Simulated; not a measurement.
FeO: pressure against volume scale

All results are calculated. Periodic Kohn-Sham DFT of a crystal at fixed atoms, scaled to volume_scale times the given cell; pressure positive in compression, energy less spherical unpolarised free atoms, largest_vzz the field gradient of largest size among the nuclei.

The cell before it is scaled or strained (space group F-43m, No. 216):
```
CELL_PARAMETERS angstrom
0.00000 2.30110 2.30110
2.30110 0.00000 2.30110
2.30110 2.30110 0.00000
ATOMIC_POSITIONS crystal
Fe 0.00000 0.00000 0.00000
O 0.25000 0.25000 0.25000
```

Settings of every row: method frozen-core PAW; functional PBE; relativity scalar; k mesh 13x13x13; filling fermi-dirac; smearing width 0.08 eV; wave cutoff 420 eV; paw set soft_2.

Atom:
| element | start moment (bohr magneton) |
| --- | --- |
| Fe | 3 |
| O | 0 |

Limits: semilocal functional can close the gap of open d or f salts; the cell comes from a prototype or a list of computed structures and needn't be the stable phase; with one magnetic atom in the cell only parallel moments are possible.

| row | volume scale | V (Å³/atom) | pressure (GPa) | cell moment (bohr magneton) |
| --- | --- | --- | --- | --- |
| 1 | 0.96 | 11.697 | 6.429 | 4.001 |
| 2 | 0.98 | 11.941 | ? | ? |
| 3 | 1 | 12.185 | 0.009 | 4.01 |
| 4 | 1.02 | 12.428 | -2.729 | 4.012 |
| 5 | 1.04 | 12.672 | -5.189 | 4.014 |

Question: what pressure should row 2 give?

Worked fit of pressure. Take u = (V_r/V)^(2/3) − 1 with V_r = 12.306 Å³ an atom, which is twice the finite (Eulerian) strain; such expansions in the strain, on which the Birch-Murnaghan equation of state is built, carry the rest volume and the bulk modulus. The shown rows have u = 0.03442, 0.00661, -0.00656, -0.01935. Least squares give pressure = −1.3896 + 207.478 × u + 571.88 × u² GPa; a straight line predicts inner rows, each left out in turn, worse (root mean square 0.25 against 0.0061 GPa). The rows lie off it by 0.000, 0.002, -0.003, 0.001. The pressure vanishes at u = 0.0066, or V = 12.19 Å³ an atom, and there the bulk modulus at fixed shape and fractions is B = −V dP/dV = (2/3)(1 + u) dP/du = 144 GPa. The withheld row has u = 0.02028, so the fit gives −1.3896 + 207.478 × (0.02028) + 571.88 × (0.02028)² = 3.053 GPa.

The calculation gave 3.054 GPa. The fit lies 0.001 GPa (0.0086 % of the column's range) below it, one unit of the last digit.

The other values of row 2: cell moment 4.006 bohr magneton.

Time and hardware: 5 timed runs behind this (inputs of 2 atoms) needed 9.9 to 24 s of wall time each (median 10 s), on one thread (processor not recorded). The program was a development build.
